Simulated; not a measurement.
A relaxed cell of SiC₄ is given with its symmetry left out. The cell was found from a structure generator's guess, not taken from experiment.

Theory: DFT PBE, scalar-relativistic, plane waves, PAW. Cutoff 420 eV, Γ-centred mesh, Gaussian smearing, no spin polarisation.

```
Si C
1.0
     3.14198    0.00000    0.00000
     0.00000    3.14198    0.00000
     0.00000    0.00000    3.96957
Si C
1 4
Cartesian
  1.5710 1.5710 0.0000
  0.0000 1.5710 2.6964
  1.5710 0.0000 2.6964
  0.0000 1.5710 1.2732
  1.5710 0.0000 1.2732
```

Energies over the elements count from the elements' standard structures at the same level, with no fitted energy shifts.

Task: What space group does it have?

Result: P4/mmm (No. 123). Conventional cell: a = 3.142 Å, c = 3.970 Å. Si is surrounded by 8 C at 2.02 Å; C has 1 C at 1.42 Å and 2 Si at 2.02 Å.

Task: How far does it lie from the elements in energy?

Result: +1.83 eV/atom. A positive value: parting into the elements would lower its energy.

Task: Is it a metal?

Result: Yes, bands cross the Fermi level on the 12×12×10 mesh.

The last run used a 12×12×10 mesh (in the run's order of axes) for its 5-atom cell and Gaussian smearing of 0.10 eV. The reference form of C is held partly by dispersion forces, which this level lacks. Symmetry constrained the relaxation, so the result can be a saddle point. Another cell of SiC4 relaxed alike, in Pmna, lies 1.26 eV/atom lower, so this cell isn't the stable form at this level.

Wall-clock times, where recorded: PBE single point (3 runs, 5 atoms), 2.7 to 13 s each; PBE cell relaxation (4 runs, 5 to 10 atoms), 11 s to 1.7 min each. They ran on one thread of Arm Neoverse V1. Launch command: `dft run input.yaml --threads 1 --pin off --max-ram 2560MiB --backend cpu --events-out ev --progress --plain --runs-dir out`. The times give a sense of scale, and aren't a controlled comparison. The hosts were shared, and the program was a development build.
